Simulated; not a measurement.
**What a trial cell of Pd2W2Se relaxes into**

Level of theory: DFT PBE, scalar-relativistic, plane waves, PAW. Cutoff 420 eV, Gaussian smearing, Γ-centred meshes. Cell and atoms relax first on a coarse mesh, the cell is then made exact in the group found at 0.06 to 0.08 Å, and last on a converged mesh; the steps can't lower the symmetry of their start. No spin polarisation.

The guess for Pd2W2Se was proposed by analogy with related compounds (I4/mmm, No. 139). Its size is a guess.

```
Pd W Se
1.0
    -1.55000    1.55000    9.15000
     1.55000   -1.55000    9.15000
     1.55000    1.55000   -9.15000
Pd W Se
2 2 1
Cartesian
  0.0000 0.0000 7.1370
  0.0000 0.0000 11.1630
  0.0000 0.0000 14.6400
  0.0000 0.0000 3.6600
  0.0000 0.0000 0.0000
```

The zero of energy is the elements' standard structures at the same level; no fitted shifts are applied.

Q: Where does the relaxation end?

A: The symmetry stays I4/mmm (No. 139). The volume per atom shrinks by 6.7 %, from 17.6 to 16.4 Å³. The shortest distance stays 2.74 Å (Pd–W). The ratio c/a of the conventional cell changes by a factor of 1.29. Conventional cell: a = 2.786 Å, c = 21.146 Å. Around Pd lie 4 W at 2.74 Å, 4 Pd at 2.79 Å and 4 Se at 3.01 Å; around W lie 4 Pd at 2.74 Å, 4 W at 2.79 Å and 4 W at 2.95 Å; around Se lie 4 Se at 2.79 Å and 8 Pd at 3.01 Å.

```yaml
crystal:
  lattice:
    - [-1.39286, 1.39286, 10.57278]
    - [1.39286, -1.39286, 10.57278]
    - [1.39286, 1.39286, -10.57278]
  atoms:
    - { symbol: Pd, position: [0.39237, 0.39237, 0.00000] }
    - { symbol: Pd, position: [0.60763, 0.60763, 0.00000] }
    - { symbol: W, position: [0.80208, 0.80208, 0.00000] }
    - { symbol: W, position: [0.19792, 0.19792, 0.00000] }
    - { symbol: Se, position: [0.00000, 0.00000, 0.00000] }
```

Q: How does it come out in energy, and is it a metal?

A:

| Quantity | Value |
| --- | --- |
| Energy over the elements | +0.07 eV/atom |
| Gap on the 16×16×16 mesh of the 5-atom cell | 0 eV (a metal) |

A positive value: parting into the elements would lower its energy.

The last run used Gaussian smearing of 0.10 eV. These runs have no spin–orbit coupling, which can matter for W. The reference form of Se is held partly by dispersion forces, which this level lacks. Symmetry constrained the relaxation, so the result can be a saddle point.

Wall times with 5 atoms in the input, where recorded: PBE single point (2 runs), 35 s each; PBE cell relaxation (2 runs), 1.7 to 4.9 min each. They ran on one thread of Intel Xeon Platinum 8375C (Ice Lake). Launch command: `dft run input.yaml --threads 1 --pin off --max-ram 2560MiB --backend cpu --events-out ev --progress --plain --runs-dir out`. The times give a sense of scale, and aren't a controlled comparison. The hosts were shared, so the times are rough. The program was a development build.
